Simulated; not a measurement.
## Strain and the gap of CdTiO₃ (cubic perovskite)

CdTiO₃ in the cubic perovskite structure, relaxed with r2SCAN. Space group Pm-3m (No. 221), cubic; a = 3.844 Å in the conventional setting, 11.36 Å³ an atom. Around Cd lie 12 O at 2.72 Å; around Ti lie 6 O at 1.92 Å; around O lie 2 Ti at 1.92 Å and 4 Cd at 2.72 Å.

The axes x, y and z are those of this cell:
```xyz
5
Lattice="3.8437 0.0000 0.0000 0.0000 3.8437 0.0000 0.0000 0.0000 3.8437" Properties=species:S:1:pos:R:3 pbc="T T T"
Cd    0.0000    0.0000    0.0000
Ti    1.9218    1.9218    1.9218
O     1.9218    1.9218    0.0000
O     1.9218    0.0000    1.9218
O     0.0000    1.9218    1.9218
```

Unstrained: r2SCAN gives an indirect gap of 0.635 eV, from M to Γ; the least direct gap is 1.308 eV at Γ. The HSE06 gap is indirect, 1.498 eV (M to Γ), below the direct gap of 2.233 eV at Γ. Meshes: r2SCAN 6×6×6, HSE06 4×4×4. Strains are changes of length per length, and xy shears are angles. After each strain the atoms were relaxed again with r2SCAN within the symmetry that the strain leaves, so tilts or polar shifts that break it weren't tested; points keep the names that they have in the unstrained zone. No spin polarisation. The prototype was imposed, so other structures may be more stable.

Changes of the least gap in eV (an overlap counts as a negative gap):
```tsv
strain	volume change (%)	space group	r2SCAN	HSE06	energy rise, r2SCAN (meV/atom)
isotropic +2.5 % on every length	+7.7	Pm-3m	-0.240	-0.264	37.2
epitaxial +1.5 % in the xy plane, free normal strain -1.08 %	+1.9	P4/mmm	-0.077	-0.077	5.6
xy shear, engineering strain (angle) -3.0 %	0.0	Cmmm	-0.026	-0.025	2.5
epitaxial +3.0 % in the xy plane, free normal strain -2.03 %	+3.9	P4/mmm	-0.128	-0.131	21.8
```

Isotropic +2.5 % on every length. HSE06: the gap goes from 1.498 to 1.234 eV (-0.264 eV). Stress change with r2SCAN, compression positive: xx -12.84, yy -12.84, zz -12.84 GPa. For HSE06, dE_g/d ln V = -3.6 eV over this step.

Epitaxial +1.5 % in the xy plane, free normal strain -1.08 %. HSE06: the gap goes from 1.498 to 1.421 eV (-0.077 eV); the M points, equivalent before, split by 45 meV, and the valence top lies at those like (0, 1/2, 1/2). Stress change with r2SCAN, compression positive: xx -5.24, yy -5.24, zz -0.06 GPa.

Xy shear, engineering strain (angle) -3.0 %. HSE06: the gap goes from 1.498 to 1.473 eV (-0.025 eV). Stress change with r2SCAN, compression positive: xx +0.04, yy +0.04, zz +0.07, xy +2.39 GPa.

Epitaxial +3.0 % in the xy plane, free normal strain -2.03 %. HSE06: the gap goes from 1.498 to 1.367 eV (-0.131 eV); the M points, equivalent before, split by 50 meV, and the valence top lies at those like (0, 1/2, 1/2). Stress change with r2SCAN, compression positive: xx -9.79, yy -9.79, zz -0.04 GPa.

Spin-orbit coupling is left out.

The meshes of the hybrids are coarse, so their gaps aren't converged to the digits shown.

Wall-clock times with 5 atoms in the input: r2SCAN single point (5 runs), 6.8 to 16 s each; HSE06 single point (5 runs), 73 to 91 s each. They ran on 2 threads of Arm Neoverse N1. Launch command: `dft run input.yaml --threads 2 --pin off --max-ram 2211MiB --backend cpu --events-out ev --progress --plain --runs-dir out`. Each time covers all that its run computed. The hosts were shared, and the program was a development build.
